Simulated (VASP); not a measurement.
# CuF in VASP: one cell, several levels of theory, part 2 of 2

The system is zincblende CuF, a generated structure that needn't be the ground state.

VASP 6.6.1, plane waves, PAW. The steps go on from the part before.

## 3. r2SCAN at this geometry

File INCAR:

```
ENCUT = 520.000000
SIGMA = 0.020000
EDIFF = 1.00e-07
ALGO = Normal
METAGGA = R2SCAN
PREC = Accurate
IBRION = -1
ISIF = 2
ISMEAR = -1
NBANDS = 16
NELM = 120
NSW = 0
LASPH = .TRUE.
LCHARG = .FALSE.
LWAVE = .FALSE.
LREAL = .FALSE.
```

File KPOINTS:

```
KPOINTS created by Atomic Simulation Environment
0
Gamma
10 10 10
0 0 0
```

File KPOINTS_OPT:

```
special points
7
Reciprocal
0.0000000000 0.0000000000 0.0000000000 1
-0.5000000000 -0.5000000000 0.0000000000 1
-0.3750000000 -0.3750000000 0.2500000000 1
-0.3750000000 0.0000000000 0.3750000000 1
0.0000000000 0.0000000000 0.5000000000 1
-0.5000000000 -0.2500000000 0.2500000000 1
-0.1500000000 -0.1500000000 0.0000000000 1
```

File POSCAR:

```
Cu F
 1.0000000000000000
     0.0000000000000000    2.3779736561000000    2.3779736561000000
     2.3779736561000000    0.0000000000000000    2.3779736561000000
     2.3779736561000000    2.3779736561000000    0.0000000000000000
 Cu  F
   1   1
Cartesian
  0.0000000000000000  0.0000000000000000  0.0000000000000000
  1.1889868280500000  1.1889868280500000  1.1889868280500000
```

Command:

```bash
$ mpirun -np 1 vasp_std
```

Printed to the terminal (iteration lines stand in OSZICAR):

```text
POSCAR found type information on POSCAR CuF
 POSCAR found :  2 types and       2 ions
 -----------------------------------------------------------------------------
|                                                                             |
|                                                                             |
|     You enforced a specific xc type in the INCAR file but a different       |
|     I HOPE YOU KNOW WHAT YOU ARE DOING!                                     |
|                                                                             |
 -----------------------------------------------------------------------------

 LDA part: xc-table for (None), standard interpolation
 POSCAR, INCAR and KPOINTS ok, starting setup
 FFT: planning ... GRIDC
 FFT: planning ... GRID_SOFT
 FFT: planning ... GRID
 WAVECAR not read
 entering main loop
 Start KPOINTS_OPT (optional k-point list driver)
k-point batch [1-7\7]
```

OSZICAR:

```text
N       E                     dE             d eps       ncg     rms          rms(c)
DAV:   1     0.109714824232E+03    0.10971E+03   -0.95984E+03  1552   0.164E+03
DAV:   2    -0.131840147899E+02   -0.12290E+03   -0.11161E+03  1560   0.315E+02
DAV:   3    -0.206181255864E+02   -0.74341E+01   -0.72637E+01  1896   0.818E+01
DAV:   4    -0.207142528527E+02   -0.96127E-01   -0.96028E-01  1704   0.892E+00
DAV:   5    -0.207164486652E+02   -0.21958E-02   -0.21958E-02  2080   0.138E+00    0.545E+00
DAV:   6    -0.164483333916E+02    0.42681E+01   -0.52562E+00  1776   0.595E+01    0.567E+00
DAV:   7    -0.158086534026E+02    0.63968E+00   -0.16203E+00  1880   0.330E+01    0.173E+00
DAV:   8    -0.158037391421E+02    0.49143E-02   -0.22683E-01  1976   0.947E+00    0.627E-01
DAV:   9    -0.158066513436E+02   -0.29122E-02   -0.34775E-02  2208   0.528E+00    0.506E-01
DAV:  10    -0.158037572748E+02    0.28941E-02   -0.48754E-03  2216   0.134E+00    0.311E-01
DAV:  11    -0.158021514218E+02    0.16059E-02   -0.57166E-03  1608   0.175E+00    0.611E-02
DAV:  12    -0.158021160616E+02    0.35360E-04   -0.42824E-04  2200   0.340E-01    0.248E-02
DAV:  13    -0.158021145295E+02    0.15321E-05   -0.61725E-05  1928   0.157E-01    0.108E-02
DAV:  14    -0.158021124438E+02    0.20857E-05   -0.56358E-06  2024   0.430E-02    0.281E-03
DAV:  15    -0.158021129053E+02   -0.46145E-06   -0.24517E-07  1944   0.125E-02    0.297E-04
DAV:  16    -0.158021128738E+02    0.31531E-07   -0.70163E-08   952   0.256E-03
   1 F= -.15802113E+02 E0= -.15801137E+02  d E =-.195108E-02
       N       E                     dE             ncg
DAV:   1     0.157087068088E+04   -0.35550E+04      232
DAV:   2     0.738602132791E+03   -0.83227E+03      240
DAV:   3     0.695568611914E+03   -0.43034E+02      296
DAV:   4     0.695055497555E+03   -0.51311E+00      240
DAV:   5     0.695042365786E+03   -0.13132E-01      336
DAV:   6     0.695042146025E+03   -0.21976E-03      256
DAV:   7     0.695042135911E+03   -0.10114E-04      304
DAV:   8     0.695042135403E+03   -0.50795E-06      256
DAV:   9     0.695042135377E+03   -0.26218E-07      248
```

Parts of OUTCAR:

```text
k-points           NKPTS =     47   k-points in BZ     NKDIM =     47   number of bands    NBANDS=     16

   NELECT =      18.0000    total number of electrons

   dimension x,y,z NGX =    28 NGY =   28 NGZ =   28
   dimension x,y,z NGXF=    56 NGYF=   56 NGZF=   56

  energy-cutoff  :      520.00
  volume of cell :       26.89
      direct lattice vectors                 reciprocal lattice vectors
     0.000000000  2.377973656  2.377973656    -0.210263053  0.210263053  0.210263053
     2.377973656  0.000000000  2.377973656     0.210263053 -0.210263053  0.210263053
     2.377973656  2.377973656  0.000000000     0.210263053  0.210263053 -0.210263053

 k-points in reciprocal lattice and weights: KPOINTS created by Atomic Simulation Env
   0.00000000  0.00000000  0.00000000       0.001
   0.10000000  0.00000000  0.00000000       0.008
   0.20000000  0.00000000  0.00000000       0.008
   0.30000000  0.00000000  0.00000000       0.008
   0.40000000  0.00000000  0.00000000       0.008
   0.50000000  0.00000000  0.00000000       0.004
   0.10000000  0.10000000  0.00000000       0.006
   0.20000000  0.10000000  0.00000000       0.024
[... 39 more k-points ...]

 E-fermi :   3.0912

 k-point     1 :       0.0000    0.0000    0.0000
  band No.  band energies     occupation
      1     -23.2240      2.00000
      2      -3.6553      2.00000
      3      -3.6553      2.00000
      4      -3.6553      2.00000
      5       1.7284      2.00000
      6       2.1534      2.00000
      7       2.1534      2.00000
      8       3.0920      0.98133
      9       3.0921      0.97955
     10       3.0921      0.97954
     11      16.5948      0.00000
     12      16.5949      0.00000
     13      16.5949      0.00000
     14      21.9392      0.00000
     15      22.4361      0.00000
     16      22.4361      0.00000

 k-point     2 :       0.1000    0.0000    0.0000
  band No.  band energies     occupation
      1     -23.2084      2.00000
      2      -3.8023      2.00000
      3      -3.6501      2.00000
      4      -3.6500      2.00000
      5       2.0713      2.00000
      6       2.1431      2.00000
      7       2.1431      2.00000
      8       3.0359      1.88165
      9       3.0792      1.29326
     10       3.0792      1.29175
     11      15.4727      0.00000
     12      16.6156      0.00000
     13      16.6157      0.00000
     14      21.1396      0.00000
     15      21.9980      0.00000
     16      21.9980      0.00000

 k-point     3 :       0.2000    0.0000    0.0000
  band No.  band energies     occupation
      1     -23.1669      2.00000
      2      -4.1226      2.00000
      3      -3.6372      2.00000
      4      -3.6371      2.00000
      5       2.1300      2.00000
      6       2.1300      2.00000
      7       2.5812      2.00000
      8       3.0333      1.89531
      9       3.0334      1.89494
     10       3.2753      0.00020
     11      13.3927      0.00000
     12      16.5908      0.00000
     13      16.5909      0.00000
     14      20.2072      0.00000
     15      21.5297      0.00000
     16      21.5297      0.00000

 k-point     4 :       0.3000    0.0000    0.0000
  band No.  band energies     occupation
      1     -23.1163      2.00000
      2      -4.4315      2.00000
      3      -3.6230      2.00000
      4      -3.6230      2.00000
      5       2.1452      2.00000
      6       2.1453      2.00000
      7       2.4025      2.00000
      8       2.9484      1.99842
      9       2.9485      1.99841
     10       4.5020      0.00000
     11      11.3246      0.00000
     12      16.4148      0.00000
     13      16.4149      0.00000
     14      19.5757      0.00000
     15      21.5807      0.00000
     16      21.5807      0.00000

 k-point     5 :       0.4000    0.0000    0.0000
  band No.  band energies     occupation
      1     -23.0750      2.00000
      2      -4.6336      2.00000
      3      -3.6131      2.00000
      4      -3.6131      2.00000
      5       2.1875      2.00000
      6       2.1929      2.00000
      7       2.1930      2.00000
      8       2.8470      1.99999
      9       2.8471      1.99999
     10       5.9804      0.00000
     11       9.4677      0.00000
     12      16.1901      0.00000
     13      16.1902      0.00000
     14      19.2350      0.00000
     15      21.9463      0.00000
     16      21.9463      0.00000

 k-point     6 :       0.5000    0.0000    0.0000
  band No.  band energies     occupation
      1     -23.0586      2.00000
      2      -4.7019      2.00000
      3      -3.6097      2.00000
      4      -3.6097      2.00000
      5       2.1018      2.00000
      6       2.2246      2.00000
      7       2.2246      2.00000
      8       2.7955      2.00000
      9       2.7956      2.00000
     10       7.1936      0.00000
     11       8.1498      0.00000
     12      16.0924      0.00000
     13      16.0925      0.00000
     14      19.1304      0.00000
     15      22.1512      0.00000
     16      22.1512      0.00000

 k-point     7 :       0.1000    0.1000    0.0000
  band No.  band energies     occupation
      1     -23.2030      2.00000
      2      -3.8294      2.00000
      3      -3.6571      2.00000
      4      -3.6571      2.00000
      5       2.1016      2.00000
      6       2.1725      2.00000
      7       2.1929      2.00000
      8       3.0512      1.76213
      9       3.0512      1.76162
     10       3.0546      1.72425
     11      15.7847      0.00000
     12      16.2868      0.00000
     13      16.2868      0.00000
     14      19.7031      0.00000
     15      23.3226      0.00000
     16      23.3226      0.00000

 k-point     8 :       0.2000    0.1000    0.0000
  band No.  band energies     occupation
      1     -23.1705      2.00000
      2      -4.0679      2.00000
      3      -3.6534      2.00000
      4      -3.6520      2.00000
      5       2.0582      2.00000
      6       2.1849      2.00000
      7       2.6903      2.00000
      8       2.9750      1.99404
      9       2.9974      1.98183
     10       3.1975      0.00983
     11      14.1701      0.00000
     12      16.0867      0.00000
     13      16.2796      0.00000
     14      18.8555      0.00000
     15      22.5819      0.00000
     16      23.3840      0.00000

[... the tables of k-points 9 to 47 left out ...]

  Total        0.2595340      0.2595340      0.2595340      0.0000000      0.0000000      0.0000000
  in kB       15.4615749     15.4615749     15.4615749      0.0000000      0.0000000      0.0000000
  external PRESSURE =      15.4615749 kB  Pullay stress =       0.0000000 kB

 POSITION                                       TOTAL-FORCE (eV/Angst)
 -----------------------------------------------------------------------------------
      0.00000      0.00000      0.00000        -0.000000     -0.000000     -0.000000
      1.18899      1.18899      1.18899         0.000000      0.000000      0.000000
 -----------------------------------------------------------------------------------
    total drift:                                0.000016      0.000016      0.000016

  FREE ENERGIE OF THE ION-ELECTRON SYSTEM (eV)
  ---------------------------------------------------
  free  energy   TOTEN  =       -15.8021128738 eV

  energy  without entropy=      -15.8001617954  energy(sigma->0) =      -15.80113733
```

Hardware: 1 MPI rank of Intel Xeon 6975P-C, shared host.

The levels at the points of KPOINTS_OPT are read from vasprun.xml.

Levels at the named points, in eV from the top of band v (v: the last filled band by count, c: the next):

```tsv
point	v−1	v	c	c+1
Γ	0.00	0.00	0.00	13.50
X	-0.49	-0.49	4.78	6.85
U	-0.50	-0.38	5.76	6.75
K	-0.50	-0.38	5.76	6.75
L	-0.30	-0.30	4.10	5.06
W	-0.61	-0.29	6.19	6.99
```

r2SCAN: no gap; the band counted as the lowest empty one dips 0.06 eV below the top of the last filled one. Pressure: 1.55 GPa; the forces vanish within 0.01 eV/Å.

## 4. Results

This closing draws on all 2 parts.

| level | gap (eV) | pressure (GPa) | unnamed code: gap (eV) | unnamed code: pressure (GPa) |
| --- | --- | --- | --- | --- |
| PBE | -0.07 | 5.74 | -0.07 | 5.56 |
| r2SCAN | -0.06 | 1.55 | -0.06 | 1.18 |

A negative gap is an overlap of bands.

In words: No gap over 0.02 eV opens at any of these levels. The pressure is highest with PBE (5.7 GPa) and lowest with r2SCAN (1.5 GPa), which orders the cells that they would relax to. The two programs agree on the overlap of the bands within 0.01 eV. Datasets and cutoffs are each program's own. VASP's cell holds 18 valence electrons and the unnamed code's 26.

Wall time of the runs with 2 atoms in the input: PBE single point, 12 s; r2SCAN single point, 54 s. They ran on one MPI rank of Intel Xeon 6975P-C. Each time covers all that its run computed. The machines were shared with other jobs.
